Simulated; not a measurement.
All numbers below come from DFT PBE, scalar-relativistic, plane waves, PAW. Settings: cutoff 420 eV, Γ-centred meshes spaced at most about 0.3 Å⁻¹, and about 0.25 Å⁻¹ or finer for metals (2π included), Gaussian smearing. No spin polarisation.

Each guess is relaxed in cell and atoms at zero pressure, on a coarse mesh first where it starts far from rest and then on a converged one. The steps can't lower the symmetry of the start, but it can rise. Energies are static (0 K, no zero-point motion).

Two unrelaxed guesses for La₂Zr₂O:

A.

```cif
data_structure
_symmetry_space_group_name_H-M 'P6/mmm'
_symmetry_Int_Tables_number 191
_cell_length_a 4.4517
_cell_length_b 4.4517
_cell_length_c 6.2589
_cell_angle_alpha 90.000
_cell_angle_beta 90.000
_cell_angle_gamma 120.000
_cell_volume 107.42
loop_
_atom_site_label
_atom_site_type_symbol
_atom_site_symmetry_multiplicity
_atom_site_Wyckoff_symbol
_atom_site_fract_x
_atom_site_fract_y
_atom_site_fract_z
_atom_site_occupancy
La1 La 2 d 0.33333 0.66667 0.50000 1
Zr1 Zr 2 e 0.00000 0.00000 0.78874 1
O1 O 1 b 0.00000 0.00000 0.50000 1
```

B.

```cif
data_structure
_symmetry_space_group_name_H-M 'P4/mmm'
_symmetry_Int_Tables_number 123
_cell_length_a 4.3007
_cell_length_b 4.3007
_cell_length_c 6.2248
_cell_angle_alpha 90.000
_cell_angle_beta 90.000
_cell_angle_gamma 90.000
_cell_volume 115.14
loop_
_atom_site_label
_atom_site_type_symbol
_atom_site_symmetry_multiplicity
_atom_site_Wyckoff_symbol
_atom_site_fract_x
_atom_site_fract_y
_atom_site_fract_z
_atom_site_occupancy
La1 La 2 f 0.00000 0.50000 0.00000 1
Zr1 Zr 2 h 0.50000 0.50000 0.68403 1
O1 O 1 c 0.50000 0.50000 0.00000 1
```

Problem. Which guess leads to the lower structure, and by how much?

Solution. B ends lower, by 82 meV/atom. A: P6/mmm at 21.5 Å³/atom → P6/mmm at 30.4 Å³/atom; B: P4/mmm at 23.0 Å³/atom → P4/mmm at 33.8 Å³/atom. Counting La or Zr atoms around O (for each partner element, those within 1.25 times its shortest distance or 1.15 times the sum of covalent radii, where it is the nearest in units of that sum or under 1.3; a plus sign parts groups by distance over the sum of covalent radii), the end of A has O 2+6 and the end of B has O 6. End of A. Conventional cell: a = 5.191 Å, c = 6.519 Å. La is surrounded by 3 La at 3.00 Å, 3 O at 3.00 Å and 6 Zr at 3.60 Å; Zr is surrounded by 1 O at 2.00 Å, 1 Zr at 2.53 Å and 6 La at 3.60 Å; O has 2 Zr at 2.00 Å and 6 La at 3.00 Å. End of B. Conventional cell: a = 5.031 Å, c = 6.684 Å. La is surrounded by 2 O at 2.52 Å, 4 Zr at 3.34 Å and 4 La at 3.56 Å; Zr is surrounded by 1 O at 2.20 Å, 1 Zr at 2.29 Å and 4 La at 3.34 Å; around O lie 2 Zr at 2.20 Å and 4 La at 2.52 Å.

Ends held by symmetry can be saddle points. Neither end is the lowest form computed: that has space group P-3m1 (No. 164) and lies 1.15 eV/atom below the better end. Even the lowest of the cells shown lies +0.29 eV/atom against the elements. Some types were kept out of the candidates beforehand, so the set may lack a known form.
